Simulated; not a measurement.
Nb started on an In site and Nb started on an In site, 8.80 Å apart on the ideal sites in bixbyite In2O3, 80 atoms, charge 0 (first site at 0.534, 0.500, 0.250 in fractions of the cell)

All numbers come from an electronic-structure code (PAW, plane waves, no spin–orbit coupling) at the single k point (¼, ¼, ¼) without its symmetry partners. The atoms were relaxed with PBEsol in a fixed cell; other functionals are single points on those atoms unless said otherwise. The valence top and gap of the host come from its small cell on a dense mesh, with the band extrema sought between the mesh points, lined up by the mean potential, PBEsol gap 1.04 eV, r²SCAN gap 1.65 eV.

Relaxed structure:

```cif
data_structure
_symmetry_space_group_name_H-M 'P 1'
_symmetry_Int_Tables_number 1
_cell_length_a 10.1614
_cell_length_b 10.1614
_cell_length_c 10.1614
_cell_angle_alpha 90.000
_cell_angle_beta 90.000
_cell_angle_gamma 90.000
_cell_volume 1049.22
loop_
_atom_site_label
_atom_site_type_symbol
_atom_site_fract_x
_atom_site_fract_y
_atom_site_fract_z
_atom_site_occupancy
In1 In 0.24965 0.24906 0.25341 1
In2 In 0.46950 0.00018 0.25004 1
In3 In 0.24885 0.46945 0.99882 1
In4 In 0.74998 0.03102 0.00071 1
In5 In 0.99890 0.24947 0.46829 1
In6 In 0.99856 0.75146 0.03257 1
In7 In 0.03301 0.50006 0.25001 1
In8 In 0.25342 0.02961 0.49904 1
In9 In 0.50313 0.24752 0.03133 1
In10 In 0.75341 0.52961 0.99902 1
In11 In 0.25300 0.97115 0.00123 1
In12 In 0.49856 0.25145 0.53257 1
In13 In 0.53300 0.00012 0.75006 1
In14 In 0.96858 0.00006 0.25042 1
In15 In 0.75256 0.24998 0.24765 1
In16 In 0.75301 0.47111 0.50125 1
In17 In 0.25000 0.53095 0.50072 1
In18 In 0.00315 0.74752 0.53130 1
In19 In 0.00332 0.25160 0.96817 1
In20 In 0.25049 0.75068 0.24687 1
In21 In 0.50333 0.75158 0.46814 1
In22 In 0.25201 0.24972 0.75290 1
In23 In 0.46855 0.50001 0.75042 1
In24 In 0.74963 0.74904 0.75341 1
In25 In 0.25258 0.75002 0.74765 1
In26 In 0.75205 0.74974 0.25284 1
In27 In 0.75047 0.25070 0.74694 1
In28 In 0.96952 0.50014 0.75010 1
In29 In 0.74883 0.96950 0.49880 1
In30 In 0.49886 0.74948 0.96824 1
Nb1 Nb 0.03101 0.99891 0.74871 1
Nb2 Nb 0.53107 0.49890 0.24868 1
O1 O 0.39295 0.15292 0.38171 1
O2 O 0.59659 0.36128 0.36883 1
O3 O 0.09759 0.14074 0.63291 1
O4 O 0.38831 0.40183 0.16437 1
O5 O 0.38910 0.59903 0.33568 1
O6 O 0.61965 0.11208 0.15367 1
O7 O 0.15270 0.38063 0.39125 1
O8 O 0.34519 0.38053 0.61256 1
O9 O 0.15235 0.61997 0.10829 1
O10 O 0.11539 0.34673 0.11938 1
O11 O 0.11943 0.10798 0.35299 1
O12 O 0.34649 0.12494 0.10969 1
O13 O 0.59763 0.64075 0.13282 1
O14 O 0.39225 0.84798 0.11875 1
O15 O 0.84522 0.88060 0.11255 1
O16 O 0.64704 0.38759 0.11449 1
O17 O 0.88911 0.09905 0.83569 1
O18 O 0.65236 0.11998 0.60833 1
O19 O 0.84536 0.11962 0.38851 1
O20 O 0.37849 0.10903 0.65435 1
O21 O 0.89226 0.34797 0.61881 1
O22 O 0.89171 0.15349 0.11302 1
O23 O 0.87833 0.39182 0.34610 1
O24 O 0.87852 0.60902 0.15433 1
O25 O 0.09655 0.86137 0.86886 1
O26 O 0.11968 0.61203 0.65369 1
O27 O 0.11955 0.38792 0.84594 1
O28 O 0.11464 0.65390 0.37989 1
O29 O 0.61956 0.88794 0.34590 1
O30 O 0.11937 0.89175 0.14770 1
O31 O 0.34686 0.87599 0.39109 1
O32 O 0.14704 0.88759 0.61450 1
O33 O 0.34531 0.61961 0.88848 1
O34 O 0.39071 0.34666 0.88798 1
O35 O 0.61463 0.15393 0.87992 1
O36 O 0.14791 0.11318 0.88656 1
O37 O 0.89295 0.65292 0.88171 1
O38 O 0.88830 0.90185 0.66438 1
O39 O 0.65268 0.88065 0.89124 1
O40 O 0.61539 0.84676 0.61935 1
O41 O 0.39173 0.65348 0.61299 1
O42 O 0.89072 0.84668 0.38798 1
O43 O 0.61940 0.60796 0.85295 1
O44 O 0.61936 0.39173 0.64770 1
O45 O 0.37832 0.89187 0.84608 1
O46 O 0.84651 0.62492 0.60969 1
O47 O 0.64795 0.61317 0.38652 1
O48 O 0.84683 0.37598 0.89114 1
```

Chemical potentials μ are those of reference phases of the elements at zero temperature by the same functional (the usual solids, diamond for C, grey Sn, and the molecules H2, N2, O2, F2, Cl2, Br2 and S8).

```tsv
functional	E(defect) − E(host) − Σ nμ + q·E_VBM (eV)	monopole (eV)	alignment (eV)	formation energy at E_F = VBM (eV)	moment (μB)	wall time, shared host
PBEsol	-3.51	0.00	0.00	-3.51	0 (no spin)	8.3 s on NVIDIA GB200 (relaxation)
r²SCAN	-2.46	0.00	0.00	-2.46	0 (no spin)	4.4 s on NVIDIA GB200
```

r²SCAN one-electron levels near the gap (the ten most localised at most), from the host's valence top:

| level (eV) | spin | filling | atoms sharing it | element of the atom with most weight |
| --- | --- | --- | --- | --- |
| -0.13 | both | 2.00 | 44.2 | spread |
| -0.09 | both | 2.00 | 46.5 | spread |
| -0.09 | both | 2.00 | 47.3 | spread |
| -0.07 | both | 2.00 | 43.4 | spread |
| -0.06 | both | 2.00 | 42.4 | spread |
| -0.04 | both | 2.00 | 33.7 | spread |
| -0.03 | both | 2.00 | 44.8 | spread |
| -0.02 | both | 2.00 | 39.4 | spread |
| 0.02 | both | 2.00 | 42.2 | spread |
| 0.10 | both | 2.00 | 39.4 | spread |

The runs had no spin polarisation though PBEsol leaves holes or close levels at the Fermi level; a state of higher spin may be lower.

All elements are taken at their own reference at once; growth conditions shift these energies, within the limits that competing phases set.

One k point and a cell of this size can leave errors of several tenths of an eV in such numbers.
